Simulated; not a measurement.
BeS (wurtzite), relaxed with r2SCAN: 7 runs in a plane-wave code, each a construction of maximally localised Wannier functions. It is hexagonal, P6_3mc (No. 186); conventional cell a = 3.434 Å, c = 5.660 Å, 14.45 Å³ an atom. Around Be lie 4 S at 2.11–2.12 Å; around S lie 4 Be at 2.11–2.12 Å. Values at 0 K without nuclear motion; spin polarisation is off, and the phase may be a hypothetical one.

```
CELL_PARAMETERS angstrom
3.43411 0.00000 0.00000
-1.71705 2.97403 0.00000
0.00000 0.00000 5.66036
ATOMIC_POSITIONS crystal
Be 0.33333 0.66667 0.00051
Be 0.66667 0.33333 0.50051
S 0.33333 0.66667 0.37449
S 0.66667 0.33333 0.87449
```

Windows count from the top of the filled bands; a dash means that no such window was set (without an outer window there is no disentanglement). Rows marked drawn have settings drawn at random (some not listed).

| functional | SCF mesh | trial orbitals | functions | mesh | window (eV) | frozen (eV) | settings | Ω total (Å²) | Ω invariant (Å²) | largest spread (Å²) | least projectability | interpolation miss of the model's filled bands (eV, to the nearest computed level) |
| --- | --- | --- | --- | --- | --- | --- | --- | --- | --- | --- | --- | --- |
| PBE | 6×6×4 | S s, S p | 8 | 6×6×4 | – | – | chosen | 9.81 | 8.57 | 1.25 | 0.89 | 0.021 |
| PBE | 6×6×4 | S s, S p | 8 | 6×6×2 | – | – | chosen | 9.51 | 8.22 | 1.20 | 0.89 | 0.143 |
| PBE | 6×6×4 | S s, S p | 8 | 12×12×4 | – | – | chosen | 10.12 | 8.90 | 1.27 | 0.89 | 0.013 |
| PBE | 6×6×4 | S p | 6 | 6×6×4 | – | – | drawn | 10.99 | 10.70 | 1.86 | 0.80 | 0.022 |
| r2SCAN | 6×6×4 | S s, S p | 8 | 6×6×4 | – | – | chosen | 9.63 | 8.36 | 1.22 | 0.90 | 0.020 |
| HSE06 | 6×6×4 | S s, S p | 8 | 6×6×4 | – | – | chosen | 9.56 | 8.33 | 1.21 | 0.90 | – |
| HSE06 | 6×6×4 | S p | 6 | 6×6×4 | – | – | chosen | 10.74 | 10.48 | 1.82 | 0.80 | – |

For S s, S p with PBE the spread goes 9.51 Å² (6×6×2), 9.81 Å² (6×6×4), 10.12 Å² (12×12×4): finite differences on a coarse mesh understate it.

Time and hardware: 7 timed runs behind this (inputs of 4 atoms) needed 1.5 to 88 s of wall time each (median 3.1 s), on 4 threads of Intel Xeon at 2.6 GHz (Ice Lake). Launch command: `dft run input.yaml --threads 4 --pin off --max-ram 3686MiB --backend cpu --events-out ev --progress --plain --runs-dir out`. The hosts were shared, and the program was a development build.
